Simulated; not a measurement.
# AgAu (P1): convergence with wavefunction cutoff

Aim: find how far wavefunction cutoff must go before the results for AgAu settle, at LDA. This setting moves, with any that are tied to it; all else stays.

Everything below comes from runs of the program. Logs are shortened: lines on timing, memory, paths and dates and some standing lists are left out, and cuts for length are marked.

### 1 The cell of the first run

The typed cell holds 4 atoms: a = 4.007 Å, b = 4.007 Å, c = 4.007 Å, α = 60.00°, β = 60.00°, γ = 60.00°.

The cell was built by a generator and needn't be a form met in nature.

The cell isn't the ideal one: atoms moved at random, drawn with an rms of 0.05 Å.

### 2 With wavefunction cutoff 200 eV

Contents of input.yaml:

```yaml
crystal:
  lattice:
    - [0.0, 2.83370717, 2.83370717]
    - [2.83370717, 0.0, 2.83370717]
    - [2.83370717, 2.83370717, 0.0]
  atoms:
    - { symbol: Ag, position: [0.50253, 0.496743, 0.497439] }
    - { symbol: Ag, position: [0.740911, 0.734728, 0.765087] }
    - { symbol: Au, position: [-0.002528, -0.004053, 0.010774] }
    - { symbol: Au, position: [0.269408, 0.252543, 0.236645] }
hamiltonian:
  xc: lda
  pseudopotentials: { kind: paw }
kpoints:
  mp_grid: { grid: [6, 6, 6] }
scf:
  occupations: { method: methfessel_paxton, width: 0.05 }
output:
  forces: true
  stress: true
  eigenvalues: true
basis:
  ecutwfc: "200 eV"
```

Potentials or basis: built-in PAW.

On the command line:

```
$ dft run input.yaml --threads 2 --pin off --max-ram 5632MiB --backend cpu --events-out ev --progress --plain --runs-dir out
```

Wall time 5.4 s (2 threads of Arm Neoverse V1, shared host); peak memory 0.36 GiB.

What came out:

* Free energy: -40600.5245 eV
* Pressure: 133.4 GPa
* Largest force: 3.666 eV/Å
* Band gap on the k mesh: none (metal or under the smearing width)

### 3 With wavefunction cutoff 250 eV

input.yaml: that of step 2 with these lines changed.

```diff
@@ -22,2 +22,2 @@
 basis:
-  ecutwfc: "200 eV"
+  ecutwfc: "250 eV"
```

Potentials or basis: built-in PAW.

On the command line:

```
$ dft run input.yaml --threads 2 --pin off --max-ram 5632MiB --backend cpu --events-out ev --progress --plain --runs-dir out
```

It took 6.9 s on 2 threads of Arm Neoverse V1, shared host; peak memory 0.39 GiB.

Results:

| Item | Value |
| --- | --- |
| Free energy | -40633.6461 eV |
| Pressure | 159.8 GPa |
| Largest force | 2.930 eV/Å |
| Band gap on the k mesh | none (metal or under the smearing width) |

### 4 With wavefunction cutoff 300 eV

input.yaml: that of step 3 with these lines changed.

```diff
@@ -22,2 +22,2 @@
 basis:
-  ecutwfc: "250 eV"
+  ecutwfc: "300 eV"
```

On the command line:

```
$ dft run input.yaml --threads 2 --pin off --max-ram 5632MiB --backend cpu --events-out ev --progress --plain --runs-dir out
```

Wall time 7.2 s (2 threads of Arm Neoverse V1, shared host); peak memory 0.41 GiB.

What came out:

```
Free energy            : -40638.6680 eV
Pressure               : 164.5 GPa
Largest force          : 3.072 eV/Å
Band gap on the k mesh : none (metal or under the smearing width)
```

### 5 With wavefunction cutoff 350 eV

input.yaml: that of step 4 with these lines changed.

```diff
@@ -22,2 +22,2 @@
 basis:
-  ecutwfc: "300 eV"
+  ecutwfc: "350 eV"
```

On the command line:

```
$ dft run input.yaml --threads 2 --pin off --max-ram 5632MiB --backend cpu --events-out ev --progress --plain --runs-dir out
```

Wall time 8.8 s (2 threads of Arm Neoverse V1, shared host); peak memory 0.43 GiB.

Results:

| Quantity | Value |
| --- | --- |
| Free energy | -40639.2136 eV |
| Pressure | 164.0 GPa |
| Largest force | 3.106 eV/Å |
| Band gap on the k mesh | none (metal or under the smearing width) |

### 6 With wavefunction cutoff 400 eV

input.yaml: that of step 5 with these lines changed.

```diff
@@ -22,2 +22,2 @@
 basis:
-  ecutwfc: "350 eV"
+  ecutwfc: "400 eV"
```

Potentials or basis: built-in PAW.

On the command line:

```
$ dft run input.yaml --threads 2 --pin off --max-ram 5632MiB --backend cpu --events-out ev --progress --plain --runs-dir out
```

It took 10 s on 2 threads of Arm Neoverse V1, shared host; peak memory 0.4 GiB.

It converged, with:

```yaml
Free_energy: -40639.2376 eV
Pressure: 163.9 GPa
Largest_force: 3.105 eV/Å
Band_gap_on_the_k_mesh: none (metal or under the smearing width)
```

### 7 With wavefunction cutoff 450 eV

input.yaml: that of step 6 with these lines changed.

```diff
@@ -22,2 +22,2 @@
 basis:
-  ecutwfc: "400 eV"
+  ecutwfc: "450 eV"
```

On the command line:

```
$ dft run input.yaml --threads 2 --pin off --max-ram 5632MiB --backend cpu --events-out ev --progress --plain --runs-dir out
```

Wall time 12 s (2 threads of Arm Neoverse V1, shared host); peak memory 0.43 GiB.

Results (log left out):

- Free energy: -40639.2415 eV
- Pressure: 163.9 GPa
- Largest force: 3.104 eV/Å
- Band gap on the k mesh: none (metal or under the smearing width)

### 8 With wavefunction cutoff 500 eV

input.yaml: that of step 7 with these lines changed.

```diff
@@ -22,2 +22,2 @@
 basis:
-  ecutwfc: "450 eV"
+  ecutwfc: "500 eV"
```

On the command line:

```
$ dft run input.yaml --threads 2 --pin off --max-ram 5632MiB --backend cpu --events-out ev --progress --plain --runs-dir out
```

Wall time 13 s (2 threads of Arm Neoverse V1, shared host); peak memory 0.45 GiB.

It converged, with:

* Free energy: -40639.2436 eV
* Pressure: 163.9 GPa
* Largest force: 3.104 eV/Å
* Band gap on the k mesh: none (metal or under the smearing width)

### 9 With wavefunction cutoff 600 eV

input.yaml: that of step 8 with these lines changed.

```diff
@@ -22,2 +22,2 @@
 basis:
-  ecutwfc: "500 eV"
+  ecutwfc: "600 eV"
```

Potentials or basis: built-in PAW.

On the command line:

```
$ dft run input.yaml --threads 2 --pin off --max-ram 5632MiB --backend cpu --events-out ev --progress --plain --runs-dir out
```

Run time: 20 s. Hardware: 2 threads of Arm Neoverse V1, shared host; peak memory 0.51 GiB.

It converged, with:

| Property | Result |
| --- | --- |
| Free energy | -40639.2449 eV |
| Pressure | 163.9 GPa |
| Largest force | 3.104 eV/Å |
| Band gap on the k mesh | none (metal or under the smearing width) |

### 10 With wavefunction cutoff 800 eV

input.yaml: that of step 9 with these lines changed.

```diff
@@ -22,2 +22,2 @@
 basis:
-  ecutwfc: "600 eV"
+  ecutwfc: "800 eV"
```

Potentials or basis: built-in PAW.

On the command line:

```
$ dft run input.yaml --threads 2 --pin off --max-ram 5632MiB --backend cpu --events-out ev --progress --plain --runs-dir out
```

Output:

```text
Warning: RAYON_NUM_THREADS=2 ignored (pool sized by the plan → 2); use --threads N
Engine: dft, aarch64-unknown-linux-gnu
Pseudopotentials: kind: paw
Pseudopotential: Ag, paw, valence charge 19, recommended cutoff 420 eV (normal), Ag.paw
Pseudopotential: Au, paw, valence charge 19, recommended cutoff 420 eV (normal), Au.paw
Functional definition: SPW92
  exchange = slater_x
  correlation = pw_c
Crystal: 4 atoms, lattice volume = 45.509 Å³
Basis set: ecut = 800 eV, 2277 PW (Γ)
Bands: 46, of which v1, the nominal top of the filled ones, is band 38 counted from 1 (37 counted from 0)
Symmetry: 1 space group operations
Space group: P1 (ITA 1), of the structure as read, at distance tolerance 3.6e-5 Å
k-points: 112 of 216 (time reversal used)
Non-local potential: Ag, projectors of the file, l = 0: 3, l = 1: 2, l = 2: 2, l = 3: 1
Non-local potential: Au, projectors of the file, l = 0: 3, l = 1: 2, l = 2: 2, l = 3: 1
PAW form: soft (Blöchl's): semilocal exchange-correlation on the pseudo side does not see the compensation charge
PAW frozen core: Ag, regenerated for the run's functional, and the local potential with it (the file was generated under x = pbe(κ = 0.804, μ = 0.2195149727645171), c = pbe(β = 0.06672455060314922))
PAW frozen core: Au, regenerated for the run's functional, and the local potential with it (the file was generated under x = pbe(κ = 0.804, μ = 0.2195149727645171), c = pbe(β = 0.06672455060314922))
PAW one-centre angular grid: Ag, 590 points (default); XC on 64 Gauss nodes
PAW one-centre angular grid: Au, 590 points (default); XC on 64 Gauss nodes
Initial density: superposition of atomic densities (neutral atoms: chi_scale 0, normalization atom), corrected by the library's trained network
Initial wavefunctions: pseudopotential atomic-orbital guess
Functional: x = slater, c = lda
SCF iter   1: F=—  HF=-40639.275337 eV  |F-HF|=—  |Δ(HF+E_count)|=         —  Δρ=1.59e-2  dr2=9.09e-2  ethr=1.77e-3  ⟨swp⟩=6.1  Hψ=18478  notcnv=0  defer=9
preconditioner: auto → Kerker (q_TF=auto, 2.972 Å⁻¹)  [metal: Δε(μ)=0.012 eV  Ē_g=15.139 eV  σ=0.050 eV  W_gap=0.21  n_scr=14 (ndim 8)  ℏωp=36.5 eV  f_vac=0.000  D(μ)=2.41/eV (n_scr^D=14)]
SCF iter   2: F=—  HF=-40639.249284 eV  |F-HF|=—  |Δ(HF+E_count)|=   2.61e-2  S|Δr|=    0.00e0  Δρ=5.92e-3  dr2=9.89e-3  ethr=1.20e-4  ⟨swp⟩=2.4  Hψ=8789  notcnv=0  defer=240
SCF iter   3: F=—  HF=-40639.246074 eV  |F-HF|=—  |Δ(HF+E_count)|=   3.21e-3  S|Δr|=    0.00e0  Δρ=1.94e-3  dr2=6.67e-4  ethr=1.30e-5  ⟨swp⟩=2.0  Hψ=6648  notcnv=0  defer=240
SCF iter   4: F=—  HF=-40639.245937 eV  |F-HF|=—  |Δ(HF+E_count)|=   1.36e-4  S|Δr|=    0.00e0  Δρ=2.58e-4  dr2=1.67e-5  ethr=8.78e-7  ⟨swp⟩=2.0  Hψ=8433  notcnv=0  defer=240
SCF iter   5: F=—  HF=-40639.245916 eV  |F-HF|=—  |Δ(HF+E_count)|=   2.13e-5  S|Δr|=    0.00e0  Δρ=5.46e-5  dr2=1.47e-6  ethr=2.20e-8  ⟨swp⟩=2.2  Hψ=8731  notcnv=0  defer=240
SCF iter   6: F=—  HF=-40639.245916 eV  |F-HF|=—  |Δ(HF+E_count)|=   4.96e-7  S|Δr|=    0.00e0  Δρ=1.57e-5  dr2=1.18e-7  ethr=1.94e-9  ⟨swp⟩=2.0  Hψ=7406  notcnv=0  defer=240
SCF iter   7: F=-40639.245915 eV  HF=-40639.245915 eV  |F-HF|=1.57e-9  |Δ(HF+E_count)|=   3.60e-8  S|Δr|=    0.00e0  Δρ=2.60e-6  dr2=2.21e-9  ethr=1.32e-10  ⟨swp⟩=8.3  Hψ=21267  notcnv=0
SCF 1 converged in 7 iterations: F = -40639.245915 eV  dr2 = 2.21e-9
SCF converged after 7 iterations
Stability not checked: this state was not tested for a lower state beside it, because cold or Methfessel-Paxton smearing, or corrected tetrahedra, fill the levels in a way that the test cannot read (fill_not_monotonic; see scf.lower_state_search)
Free energy (F): -40639.245915 eV
Harris-Foulkes:  -40639.245915 eV  (|F-HF|=1.57e-9)
Internal energy: -40639.245765 eV  (E = F + TS)
E sigma→0 (E₀):  -40639.245878 eV
Entropy (-TS):   -0.000151 eV (-0.038 meV/atom)
Fermi energy:    31.898504 eV
--- Per-component energies (eV) ---
  E_band       = -91.625725
  E_kinetic    = 2324.463145
  E_local      = -5311.172721  (includes V_loc(G=0)·N_el)
  E_nonlocal   = 336.059469
  E_hartree    = 2587.208189
  E_xc         = -844.586593
  E_vxc        = -1050.426180  (∫ρ·V_xc dr)
  E_paw        = -26391.782070  (= ΣΔE_a)
  E_vpaw       = -1564.963592  (= ΣTr[D̂ρ^β])
  E_aug_tail   = -0.000067  (compensation charges beyond the density's cutoff)
  E_ewald      = -13341.930165
  E_core_change = 2.495050  (= ΣΔE_core)
  E_smearing   = -0.000151  (= −TS)
  E_closure    = -0.000000  (closes the sum)
  Σ components = -40639.245915   (vs F -40639.245915, Δ=0.00e0)
--- Forces (eV/Å), atoms counted from 1 ---
  atom   1  Ag     0.20175310     0.58448647     0.06339697
  atom   2  Ag    -0.08069185    -0.22984021     2.09003504
  atom   3  Au    -1.24466499    -0.00940423     0.71955568
  atom   4  Au     1.12360414    -0.34524297    -2.87299197
  max |Σ_I F_I| component: 4.28e-6 eV/Å
--- Stress (GPa, compression-positive) ---
      163.786293      -3.612023      -0.394589
       -3.612023     163.836777       1.862581
       -0.394589       1.862581     164.041719
  P = ⅓ Tr σ = 163.8883 GPa (1638.883 kbar)
--- Band table (eV; the first three rows and the last of 112) ---
  k-point 0: bands = ["-75.8374", "-75.7471", "-62.1106", "-61.9978", "-27.5578", "-27.4579", "-27.3643", "-27.1437", "-27.1118", "-27.0597", "-25.8871", "-25.8184", "-25.7752", "-25.5396", "-25.5240", "-25.4957", "18.0130", "20.3520", "20.3636", "22.9671", "22.9780", "22.9924", "23.0019", "23.0053", "23.0360", "23.7928", "23.8606", "23.8633", "26.5976", "26.6382", "27.3924", "27.4096", "27.7709", "27.8112", "28.8307", "28.8808", "28.9324", "37.4061", "37.6324", "38.7233", "38.7436", "38.8757", "40.1211", "40.1937", "40.3353", "40.3954"]
  k-point 1: bands = ["-75.8343", "-75.7501", "-62.1041", "-62.0044", "-27.5667", "-27.4668", "-27.3735", "-27.1353", "-27.1040", "-27.0533", "-25.8689", "-25.8192", "-25.7776", "-25.5343", "-25.5264", "-25.5096", "18.5178", "20.6716", "20.6790", "21.9935", "22.5430", "22.5505", "23.4251", "23.4379", "23.6103", "23.7295", "23.7851", "24.3624", "26.5243", "26.5681", "27.2483", "27.3094", "27.5149", "27.6736", "27.7473", "28.6177", "28.6589", "35.7831", "37.5880", "38.6564", "38.7907", "38.8970", "39.0323", "39.1820", "39.5532", "42.2938"]
  k-point 2: bands = ["-75.8274", "-75.7570", "-62.0875", "-62.0214", "-27.5832", "-27.4827", "-27.3824", "-27.1214", "-27.0936", "-27.0419", "-25.8548", "-25.8229", "-25.7822", "-25.5434", "-25.5238", "-25.5039", "19.7925", "21.4434", "21.5400", "21.8071", "22.4141", "22.4257", "23.0868", "23.2183", "23.3230", "23.4982", "23.5382", "24.8554", "25.9527", "26.5103", "26.5321", "27.1029", "27.1193", "27.4472", "27.4836", "28.1677", "28.1757", "32.1329", "37.8216", "38.0964", "38.2408", "38.7961", "39.2414", "39.3339", "42.8318", "44.4028"]
  k-point 111: bands = ["-75.8176", "-75.7668", "-62.0809", "-62.0281", "-27.5973", "-27.4395", "-27.4221", "-27.1158", "-27.1059", "-27.0277", "-25.8660", "-25.8125", "-25.7835", "-25.5530", "-25.5222", "-25.4909", "21.0000", "22.1603", "22.2679", "22.4829", "22.4940", "22.5497", "22.6098", "22.8112", "22.8260", "22.8765", "22.9387", "23.1076", "26.4891", "26.6024", "26.9665", "27.0235", "27.3618", "27.3977", "27.8948", "28.0340", "28.3274", "29.0771", "37.7985", "37.9185", "38.1689", "38.7826", "39.2772", "39.5369", "45.7025", "46.2273"]
```

Wall time 27 s (2 threads of Arm Neoverse V1, shared host); peak memory 0.63 GiB.

Results:

```yaml
Free_energy: -40639.2459 eV
Pressure: 163.9 GPa
Largest_force: 3.104 eV/Å
Band_gap_on_the_k_mesh: none (metal or under the smearing width)
```

### 11 The series at a glance

| wavefunction cutoff | energy less the tightest run, at zero smearing (meV/atom) | pressure (GPa) | largest force (eV/Å) | SCF cycles | CPU time (s) | peak memory (GiB) |
| --- | --- | --- | --- | --- | --- | --- |
| 200 eV | 9680.35 | 133.45 | 3.666 | 7 | 11 | 0.36 |
| 250 eV | 1399.93 | 159.81 | 2.930 | 7 | 14 | 0.39 |
| 300 eV | 144.48 | 164.52 | 3.072 | 6 | 14 | 0.41 |
| 350 eV | 8.07 | 164.01 | 3.106 | 6 | 17 | 0.43 |
| 400 eV | 2.08 | 163.93 | 3.105 | 6 | 21 | 0.4 |
| 450 eV | 1.11 | 163.90 | 3.104 | 7 | 23 | 0.43 |
| 500 eV | 0.58 | 163.89 | 3.104 | 7 | 26 | 0.45 |
| 600 eV | 0.26 | 163.89 | 3.104 | 7 | 40 | 0.51 |
| 800 eV | 0.00 | 163.89 | 3.104 | 7 | 53 | 0.63 |

Against the tightest run, the energy stays within 1 meV/atom from 500 eV on; the pressure stays within 0.1 GPa from 400 eV on; the largest force stays within 0.005 eV/Å from 350 eV on. The tightest run that finished is the yardstick and may itself not be fully converged.

Caveats: the PAW data sets come from PBE, with cores solved anew for the run's functional, which leaves a small shift of forces and pressure.
